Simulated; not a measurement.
## Relaxing titanium (bcc)

Level of theory: DFT, BLYP, plane waves (420 eV) with PAW, scalar-relativistic. (PAW data from PBE, frozen cores regenerated.)

k-point mesh 13×13×13, Fermi-Dirac smearing 0.1 eV, no spin polarisation. Cell and atoms relax.

Starting structure:

```
CELL_PARAMETERS angstrom
-1.64045 1.64045 1.64045
1.64045 -1.64045 1.64045
1.64045 1.64045 -1.64045
ATOMIC_POSITIONS crystal
Ti 0.00000 0.00000 0.00000
```

**Question.** What cell does the relaxation end in?

**Answer.** Im-3m with a = 3.284 Å; 17.70 Å³ per atom against 17.66 at the start (0.3 %).

**Question.** How much energy does the relaxation gain?

**Answer.** 0.0 meV per atom.

Path of the relaxation (the plane waves are chosen anew near the end, which can shift the energy a little):

```tsv
step	E − E(final) (meV/atom)	V (Å³/atom)	P (GPa)	max force (eV/Å)
0	0.03	17.658	0.26	0.000
1	0.03	17.741	-0.21	0.000
2	0.00	17.703	0.00	0.000
3	0.00	17.703	0.00	0.000
```

Timing: the BLYP relaxation behind this took 1.9 s of wall time on 2 threads of Arm Neoverse V1. Launch command: `dft run input.yaml --threads 2 --pin off --max-ram 5120MiB --backend cpu --events-out ev --progress --plain --runs-dir out`. The host was shared, and the program was a development build.
